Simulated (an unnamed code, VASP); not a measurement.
# GaN (generalised stacking fault on (001) of GaN (basal glide set)) in two plane-wave programs, part 2 of 2

Aim: how closely do two programs agree when they are given the same cell, functional and k mesh? The cell is taken from a series of runs on this material, whose earlier steps may have relaxed, scaled, displaced or heated it; both programs get it as it stands.

VASP 6.6.1 and the unnamed code.

So far. Step 3 (VASP: single point, PBE, pair 1): The run ends at a pressure of 0.39 GPa, with forces up to 2.6 eV/Å.

### Step 4. Differences

Known differences besides the potentials themselves: the cutoff is 420 eV in the unnamed code and 600 eV in VASP. Total energies have different zeros and are not compared.

The two programs side by side:

```csv
quantity,unnamed code,VASP,difference
pressure (GPa),0.47,0.39,+0.08
gap on the k mesh (eV),1.475,1.477,-0.002
```

Forces on 7 of the 16 atoms, those with the largest forces and the largest differences (eV/Å; atoms numbered as in POSCAR):

```csv
atom,"unnamed code x, y, z","VASP x, y, z"
N1,"-2.285, 1.319, -0.007","-2.246, 1.297, -0.020"
N2,"0.014, -0.008, -0.005","0.014, -0.008, -0.005"
N8,"0.109, -0.063, -0.003","0.109, -0.063, -0.003"
Ga9,"-0.056, 0.032, 0.005","-0.056, 0.032, 0.002"
Ga12,"0.000, 0.000, 0.013","-0.001, 0.000, 0.011"
Ga15,"-0.027, 0.015, 0.005","-0.027, 0.016, 0.005"
Ga16,"2.233, -1.289, 0.005","2.194, -1.267, 0.022"
```

The forces differ by 9.8 meV/Å r.m.s., which is 1.9 % of the r.m.s. force of 0.524 eV/Å (both taken over all components). A gap on the mesh is an upper bound, since the band edges may lie between its points.

### Step 5. VASP: single point, PBE, pair 2

With cell and atoms fixed, the geometry can't cause a difference; cores, projectors, grids and the points listed under the comparison can.

Contents of INCAR:

```
SYSTEM = GaN
PREC = Accurate
ENCUT = 520
EDIFF = 1E-06
NELM = 120
ISMEAR = -1
SIGMA = 0.025
LREAL = .FALSE.
ALGO = Normal
GGA = PE
NBANDS = 89
LORBIT = 11
LWAVE = .FALSE.
LCHARG = .FALSE.
ISIF = 2
LASPH = .TRUE.
GGA_COMPAT = .FALSE.
EFERMI = MIDGAP
KPAR = 4
```

Contents of POSCAR:

```
GaN
1.0
    3.2200000000      0.0000000000      0.0000000000
   -1.6100000000      2.7886000000      0.0000000000
    0.1610000000     -0.0929500000     20.9600000000
N Ga
8 8
Direct
    0.3243400000      0.6756600000      0.2700300000
    0.9868500000      0.0131500000      0.3947000000
    0.3160200000      0.6839800000      0.5195800000
    0.9785200000      0.0214800000      0.6444600000
    0.3077000000      0.6923000000      0.7693400000
    0.9702100000      0.0297900000      0.8942100000
    0.2993700000      0.7006300000      0.0190700000
    0.9618800000      0.0381200000      0.1438800000
    0.3212000000      0.6788000000      0.3639400000
    0.9837100000      0.0162900000      0.4887600000
    0.3128700000      0.6871300000      0.6136300000
    0.9753800000      0.0246200000      0.7385000000
    0.3045400000      0.6954600000      0.8633800000
    0.9670400000      0.0329600000      0.9882600000
    0.2962300000      0.7037700000      0.1131400000
    0.9587400000      0.0412600000      0.2379500000
```

Contents of KPOINTS:

```
Automatic mesh
0
Gamma
9 9 1
0 0 0
```

Potentials, in the order of the species: N and Ga_d (PBE family, release 64).

Started as:

```console
> mpirun -np 4 vasp_std
```

Numbers of over 12 decimals in the logs are rounded to 6 here.

Log:

```text
[... set-up lines as in an earlier step ...]
 entering main loop
       N       E                     dE             d eps       ncg     rms          rms(c)
DAV:   1     0.203017235598E+04    0.20302E+04   -0.57994E+04  4978   0.299E+03
DAV:   2     0.415552578520E+03   -0.16146E+04   -0.15116E+04  4450   0.853E+02
DAV:   3    -0.555371333498E+02   -0.47109E+03   -0.44162E+03  5589   0.278E+02
DAV:   4    -0.108636096198E+03   -0.53099E+02   -0.51995E+02  5012   0.963E+01
[...]
DAV:  16    -0.971606489036E+02    0.72809E-06   -0.23668E-05  6676   0.844E-02    0.984E-03
DAV:  17    -0.971606498762E+02   -0.97256E-06   -0.12018E-05  5124   0.397E-02    0.668E-03
DAV:  18    -0.971606502026E+02   -0.32649E-06   -0.18917E-06  2892   0.138E-02
   1 F= -.97160650E+02 E0= -.97160650E+02  d E =-.803931E-15
```

Parts of OUTCAR (step 5):

```text
  Total       -0.2401618      0.8028069      0.7449397      0.9032373      0.6131859     -1.0620697
  in kB       -2.0444717      6.8342095      6.3415923      7.6891633      5.2199866     -9.0412863
  external PRESSURE =       3.7104434 kB  Pullay stress =       0.0000000 kB

 POSITION                                       TOTAL-FORCE (eV/Angst)
 -----------------------------------------------------------------------------------
      0.00004      1.85905      5.65983        -1.148917      0.663327      0.016290
      3.22003     -0.00002      8.27291        -0.012946      0.007474      0.001500
      0.00003      1.85905     10.89040        -0.001487      0.000858     -0.004683
      3.22001     -0.00000     13.50788        -0.000567      0.000327     -0.009667
      0.00005      1.85904     16.12537        -0.000800      0.000462     -0.011762
      3.22008     -0.00004     18.74264        -0.001852      0.001069     -0.007540
     -0.16097      1.95200      0.39971        -0.001719      0.000993      0.000653
      3.05905      0.09293      3.01572         0.044847     -0.025893      0.018898
     -0.00001      1.85907      7.62818        -0.034470      0.019901     -0.010747
      3.22001     -0.00000     10.24441        -0.002426      0.001401      0.002894
     -0.00004      1.85909     12.86168         0.000453     -0.000262      0.007665
      3.21998      0.00001     15.47896         0.000247     -0.000143      0.012074
     -0.00007      1.85911     18.09644         0.001757     -0.001015      0.009491
      3.21991      0.00005     20.71393         0.002329     -0.001344      0.002707
     -0.16099      1.95202      2.37141         0.015253     -0.008806     -0.006936
      3.05902      0.09294      4.98743         1.140297     -0.658350     -0.020838
 -----------------------------------------------------------------------------------
    total drift:                                0.000751     -0.000442      0.004301

  FREE ENERGIE OF THE ION-ELECTRON SYSTEM (eV)
  ---------------------------------------------------
  free  energy   TOTEN  =       -97.1606502026 eV

  energy  without entropy=      -97.1606502026  energy(sigma->0) =      -97.16065020

[... 3 further parts left out ...]
[key lines of the parts left out:]
E-fermi :   5.9278
```

The run ends at a pressure of 0.37 GPa, with forces up to 1.3 eV/Å.

### Step 6. The unnamed code: single point, PBE, pair 2

The same cell, functional, mesh and smearing now go to the unnamed code, which takes its cutoff from its data sets.

The cell is taken from a series of runs on this material, whose earlier steps may have relaxed, scaled, displaced or heated it; both programs get it as it stands.

Contents of input.yaml:

```yaml
crystal:
  lattice:
    - [3.22, 0.0, 0.0]
    - [-1.61, 2.7886, 0.0]
    - [0.161, -0.09295, 20.96]
  atoms:
    - { symbol: "N", position: [0.32434, 0.67566, 0.27003] }
    - { symbol: Ga, position: [0.3212, 0.6788, 0.36394] }
    - { symbol: "N", position: [0.98685, 0.01315, 0.3947] }
    - { symbol: Ga, position: [0.98371, 0.01629, 0.48876] }
    - { symbol: "N", position: [0.31602, 0.68398, 0.51958] }
    - { symbol: Ga, position: [0.31287, 0.68713, 0.61363] }
    - { symbol: "N", position: [0.97852, 0.02148, 0.64446] }
    - { symbol: Ga, position: [0.97538, 0.02462, 0.7385] }
    - { symbol: "N", position: [0.3077, 0.6923, 0.76934] }
    - { symbol: Ga, position: [0.30454, 0.69546, 0.86338] }
    - { symbol: "N", position: [0.97021, 0.02979, 0.89421] }
    - { symbol: Ga, position: [0.96704, 0.03296, 0.98826] }
    - { symbol: "N", position: [0.29937, 0.70063, 0.01907] }
    - { symbol: Ga, position: [0.29623, 0.70377, 0.11314] }
    - { symbol: "N", position: [0.96188, 0.03812, 0.14388] }
    - { symbol: Ga, position: [0.95874, 0.04126, 0.23795] }
kpoints:
  mp_grid: { grid: [9, 9, 1] }
hamiltonian:
  xc: pbe
scf:
  occupations: { method: fermi_dirac, width: 0.025 }
output:
  forces: true
```

Started as:

```console
> dft run input.yaml --threads 4 --pin off --max-ram 8192MiB --backend cpu --events-out ev --progress --plain --runs-dir out
```

Log:

```text
[...]
Crystal: 16 atoms, lattice volume = 188.206 Å³
Basis set: ecut = 420 eV, 3747 PW (Γ), exchange–correlation on 48×48×288 points (8 copies of the dense FFT grid, shifted against one another)
Bands: 88, of which v1, the nominal top of the filled ones, is band 72 counted from 1 (71 counted from 0)
Symmetry: 2 space group operations
[...]
k-points: 25 of 81 (time reversal used)
[...]
atom   5  N     -0.00132015     0.00076219    -0.00530625
  atom   6  Ga     0.00044413    -0.00025642     0.00803631
  atom   7  N     -0.00061600     0.00035565    -0.01034185
  atom   8  Ga     0.00077368    -0.00044668     0.01271842
[...]
atom  13  N     -0.00170149     0.00098235    -0.00008597
  atom  14  Ga     0.01475129    -0.00851666    -0.00669430
  atom  15  N      0.04510023    -0.02603863     0.01913430
  atom  16  Ga     1.15246646    -0.66537682    -0.02971226
  max |Σ_I F_I| component: 3.46e-5 eV/Å
[key lines of the parts left out:]
SCF converged after 7 iterations
Free energy (F): -33343.196792 eV
Fermi energy:    10.174536 eV
```

Wall time 9.8 s (4 threads of Arm Neoverse V1, shared host); peak memory 0.79 GiB.

### Step 7. Differences

What differs besides the data sets and the points named for the pairs above, as far as they apply: the cutoff is 420 eV in the unnamed code and 520 eV in VASP. Total energies have different zeros and are not compared.

Compared:

```csv
quantity,unnamed code,VASP,difference
gap on the k mesh (eV),1.574,1.577,-0.003
```

Forces on 7 of the 16 atoms, those with the largest forces and the largest differences (eV/Å; atoms numbered as in POSCAR):

```csv
atom,"unnamed code x, y, z","VASP x, y, z"
N1,"-1.162, 0.671, 0.023","-1.149, 0.663, 0.016"
N2,"-0.013, 0.007, 0.001","-0.013, 0.007, 0.002"
N8,"0.045, -0.026, 0.019","0.045, -0.026, 0.019"
Ga9,"-0.034, 0.020, -0.009","-0.034, 0.020, -0.011"
Ga12,"0.001, 0.000, 0.013","0.000, 0.000, 0.012"
Ga15,"0.015, -0.009, -0.007","0.015, -0.009, -0.007"
Ga16,"1.152, -0.665, -0.030","1.140, -0.658, -0.021"
```

The forces differ by 3.4 meV/Å r.m.s., which is 1.3 % of the r.m.s. force of 0.270 eV/Å (both taken over all components). A gap on the mesh is an upper bound, since the band edges may lie between its points.

### Step 8. The unnamed code: single point, PBE, pair 3

A single point takes one fixed geometry, so differences don't come from the geometry; what else differs is listed under the comparison.

The cell is taken from a series of runs on this material, whose earlier steps may have relaxed, scaled, displaced or heated it; both programs get it as it stands.

Contents of input.yaml:

```yaml
crystal:
  lattice:
    - [3.22, 0.0, 0.0]
    - [-1.61, 2.7886, 0.0]
    - [0.322, -0.18591, 20.96]
  atoms:
    - { symbol: "N", position: [0.31523, 0.68477, 0.27153] }
    - { symbol: Ga, position: [0.30902, 0.69098, 0.36475] }
    - { symbol: "N", position: [0.97364, 0.02636, 0.3955] }
    - { symbol: Ga, position: [0.9674, 0.0326, 0.48924] }
    - { symbol: "N", position: [0.29867, 0.70133, 0.52011] }
    - { symbol: Ga, position: [0.29242, 0.70758, 0.61384] }
    - { symbol: "N", position: [0.957, 0.043, 0.64473] }
    - { symbol: Ga, position: [0.95077, 0.04923, 0.73845] }
    - { symbol: "N", position: [0.28203, 0.71797, 0.76935] }
    - { symbol: Ga, position: [0.2758, 0.7242, 0.86307] }
    - { symbol: "N", position: [0.94039, 0.05961, 0.89395] }
    - { symbol: Ga, position: [0.93416, 0.06584, 0.98768] }
    - { symbol: "N", position: [0.26543, 0.73457, 0.01854] }
    - { symbol: Ga, position: [0.25918, 0.74082, 0.1123] }
    - { symbol: "N", position: [0.92381, 0.07619, 0.14305] }
    - { symbol: Ga, position: [0.91757, 0.08243, 0.23667] }
kpoints:
  mp_grid: { grid: [9, 9, 1] }
hamiltonian:
  xc: pbe
scf:
  occupations: { method: fermi_dirac, width: 0.025 }
output:
  forces: true
```

Log:

```text
[...]
Crystal: 16 atoms, lattice volume = 188.206 Å³
Basis set: ecut = 420 eV, 3739 PW (Γ), exchange–correlation on 48×48×288 points (8 copies of the dense FFT grid, shifted against one another)
Bands: 88, of which v1, the nominal top of the filled ones, is band 72 counted from 1 (71 counted from 0)
Symmetry: 2 space group operations
[...]
k-points: 25 of 81 (time reversal used)
[...]
atom   5  N     -0.00174119     0.00100528    -0.00328449
  atom   6  Ga    -0.00179667     0.00103731     0.00922473
  atom   7  N      0.00151596    -0.00087524    -0.01145182
  atom   8  Ga    -0.00074881     0.00043233     0.01397475
[...]
atom  13  N     -0.00231782     0.00133820     0.00238386
  atom  14  Ga     0.02976944    -0.01718739    -0.00528756
  atom  15  N      0.05452335    -0.03147907     0.00498430
  atom  16  Ga     1.32817256    -0.76682078    -0.01232997
  max |Σ_I F_I| component: 1.07e-5 eV/Å
[key lines of the parts left out:]
SCF converged after 7 iterations
Free energy (F): -33342.902328 eV
Fermi energy:    10.316440 eV
```

It took 9.6 s on 4 threads of Arm Neoverse V1, shared host; peak memory 0.8 GiB.

### Step 9. VASP: single point, PBE, pair 3

The same cell, functional, mesh and smearing now go to VASP, with its own data sets.

INCAR is that of step 5.

Contents of POSCAR:

```
GaN
1.0
    3.2200000000      0.0000000000      0.0000000000
   -1.6100000000      2.7886000000      0.0000000000
    0.3220000000     -0.1859100000     20.9600000000
N Ga
8 8
Direct
    0.3152300000      0.6847700000      0.2715300000
    0.9736400000      0.0263600000      0.3955000000
    0.2986700000      0.7013300000      0.5201100000
    0.9570000000      0.0430000000      0.6447300000
    0.2820300000      0.7179700000      0.7693500000
    0.9403900000      0.0596100000      0.8939500000
    0.2654300000      0.7345700000      0.0185400000
    0.9238100000      0.0761900000      0.1430500000
    0.3090200000      0.6909800000      0.3647500000
    0.9674000000      0.0326000000      0.4892400000
    0.2924200000      0.7075800000      0.6138400000
    0.9507700000      0.0492300000      0.7384500000
    0.2758000000      0.7242000000      0.8630700000
    0.9341600000      0.0658400000      0.9876800000
    0.2591800000      0.7408200000      0.1123000000
    0.9175700000      0.0824300000      0.2366700000
```

KPOINTS is that of step 5.

Started as:

```console
> mpirun -np 4 vasp_std
```

Log:

```text
[... set-up lines as in an earlier step ...]
 entering main loop
       N       E                     dE             d eps       ncg     rms          rms(c)
DAV:   1     0.202977554402E+04    0.20298E+04   -0.57681E+04  4954   0.298E+03
DAV:   2     0.413515185742E+03   -0.16163E+04   -0.15129E+04  4450   0.859E+02
DAV:   3    -0.569937385812E+02   -0.47051E+03   -0.44057E+03  5693   0.278E+02
DAV:   4    -0.108767309057E+03   -0.51774E+02   -0.50760E+02  5029   0.960E+01
[...]
DAV:  16    -0.968679758111E+02    0.26299E-05   -0.24369E-05  6180   0.764E-02    0.731E-03
DAV:  17    -0.968679780916E+02   -0.22805E-05   -0.14641E-05  5132   0.273E-02    0.511E-03
DAV:  18    -0.968679785258E+02   -0.43416E-06   -0.10690E-06  2756   0.827E-03
   1 F= -.96867979E+02 E0= -.96867979E+02  d E =-.394822E-12
```

OUTCAR, selected parts (step 9):

```text
  Total        0.3228948      1.7379527      1.7839345      1.2254776      0.8026389     -1.3902123
  in kB        2.7487691     14.7950062     15.1864447     10.4323609      6.8327793    -11.8347295
  external PRESSURE =      10.9100733 kB  Pullay stress =       0.0000000 kB

 POSITION                                       TOTAL-FORCE (eV/Angst)
 -----------------------------------------------------------------------------------
     -0.00001      1.85907      5.69127        -1.323380      0.764053     -0.004731
      3.22003     -0.00002      8.28968        -0.026587      0.015350      0.000770
      0.00005      1.85904     10.90151        -0.001700      0.000982     -0.001099
      3.21991      0.00005     13.51354         0.001609     -0.000929     -0.009276
     -0.00006      1.85910     16.12558         0.000786     -0.000454     -0.011687
      3.21994      0.00003     18.73719         0.000797     -0.000460     -0.005205
     -0.32200      2.04498      0.38860        -0.002204      0.001272      0.004413
      2.89806      0.18587      2.99833         0.054147     -0.031262      0.004742
      0.00002      1.85906      7.64516        -0.042748      0.024681     -0.010179
      3.22008     -0.00005     10.25447        -0.005902      0.003407     -0.000282
      0.00005      1.85904     12.86609        -0.001598      0.000922      0.007458
      3.22000     -0.00000     15.47791        -0.000721      0.000416      0.012291
      0.00002      1.85905     18.08995        -0.000575      0.000332      0.007611
      3.22003     -0.00002     20.70177         0.000741     -0.000428      0.001056
     -0.32200      2.04497      2.35381         0.029915     -0.017271     -0.006754
      2.89807      0.18586      4.96060         1.317420     -0.760612      0.010869
 -----------------------------------------------------------------------------------
    total drift:                               -0.000313      0.000193      0.000154

  FREE ENERGIE OF THE ION-ELECTRON SYSTEM (eV)
  ---------------------------------------------------
  free  energy   TOTEN  =       -96.8679785258 eV

  energy  without entropy=      -96.8679785258  energy(sigma->0) =      -96.86797853

[... 1 part as in an earlier step ...]

[... 2 further parts left out ...]
[key lines of the parts left out:]
E-fermi :   6.0715
```

The run ends at a pressure of 1.09 GPa, with forces up to 1.5 eV/Å.

### Step 10. Side by side

Compared:

```csv
quantity,unnamed code,VASP,difference
gap on the k mesh (eV),1.257,1.256,0.000
```

Forces on 7 of the 16 atoms, those with the largest forces and the largest differences (eV/Å; atoms numbered as in POSCAR):

```csv
atom,"unnamed code x, y, z","VASP x, y, z"
N1,"-1.336, 0.771, 0.015","-1.323, 0.764, -0.005"
N2,"-0.027, 0.015, 0.000","-0.027, 0.015, 0.001"
N5,"0.001, 0.000, -0.014","0.001, 0.000, -0.012"
N8,"0.055, -0.031, 0.005","0.054, -0.031, 0.005"
Ga9,"-0.041, 0.024, -0.005","-0.043, 0.025, -0.010"
Ga15,"0.030, -0.017, -0.005","0.030, -0.017, -0.007"
Ga16,"1.328, -0.767, -0.012","1.317, -0.761, 0.011"
```

The forces differ by 5.3 meV/Å r.m.s., which is 1.7 % of the r.m.s. force of 0.312 eV/Å (both taken over all components). A gap on the mesh is an upper bound, since the band edges may lie between its points.

### Step 11. Results

```json
{"r.m.s. force difference (single point, PBE, pair 1)": "1.9 % of the r.m.s. force", "r.m.s. force difference (single point, PBE, pair 2)": "1.3 % of the r.m.s. force", "r.m.s. force difference (single point, PBE, pair 3)": "1.7 % of the r.m.s. force"}
```

**Reading.** The r.m.s. force difference is 1.9 % of the r.m.s. force (single point, PBE, pair 1), within the 3 % picked in this series as the mark of a large difference. 5 further pairs of this series are not shown here. Such differences can come from data sets, numerical settings and the points named under the comparisons, not from the functional's error against experiment.

[Lines on the potential files, build, host, timing and source positions are cut from VASP's logs without a mark.]

[Logs are printed without paths, hosts, clocks, repeated set-up lines and the standing remarks that a program may print on its own settings, such as how far it seeks lower states.]

[Hosts, paths, dates, database ids (printed as entryN), source tags and the programs' standing remarks are cut or masked in the printed files.]

[VASP runs that did not converge can be left out without a line of their own.]
